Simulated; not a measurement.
**Relaxing YCl**

The calculation used DFT PBE, scalar-relativistic, plane waves, PAW. Cutoff 420 eV, Γ-centred k mesh, Gaussian smearing, no spin polarisation in the final step.

The start is a random cell of YCl with space group Pmn2_1 (No. 31), drawn with lower limits on the distances.

```
CELL_PARAMETERS angstrom
3.75838 0.00000 0.00000
0.00000 6.68027 0.00000
0.00000 0.00000 5.77920
ATOMIC_POSITIONS crystal
Y 0.50000 0.66667 0.42160
Y 0.00000 0.33333 0.92160
Cl 0.50000 0.66667 0.00000
Cl 0.00000 0.33333 0.50000
```

Cell and atoms relax at zero pressure; the relaxation can't lower the symmetry of the start. After a coarse first stage the cell is made exact in the group found at 0.06 Å.

Energies over the elements count from the elements' standard structures at the same level (Cl₂ as a molecule), with no empirical corrections.

(1) Describe the relaxed structure.

(2) What are its volume, energy, density and gap?

Answers

(1) It ends in P-6m2 (No. 187). The result has the tungsten carbide structure. Conventional cell: a = 3.510 Å, c = 4.286 Å. Y is coordinated by 6 Cl at 2.95 Å and 6 Y at 3.51 Å; around Cl lie 6 Y at 2.95 Å and 6 Cl at 3.51 Å.

Space group P-6m2 (No. 187). a = 3.510 Å, b = 3.510 Å, c = 4.286 Å, α = 90.00°, β = 90.00°, γ = 120.00°
| atom | site | symmetry | x | y | z |
| --- | --- | --- | --- | --- | --- |
| Y | 1f | -6m2 | 0.6667 | 0.3333 | 0.5000 |
| Cl | 1c | -6m2 | 0.3333 | 0.6667 | 0.0000 |

(2) The volume per atom is 22.87 Å³, the density is 4.52 g/cm³ and the energy over the elements is -1.329 eV/atom. The gap on the 12×12×8 mesh is 0.10 eV.

The final run used a 12×12×8 mesh on its 2-atom cell and 0.01 eV smearing. A structure relaxed within its symmetry needn't be a true minimum. The steps took of the order of 5 core-minutes in all.

Hardware used for the timed run behind this: one thread of Arm Neoverse V1. The host was shared with other jobs. The program was a development build.
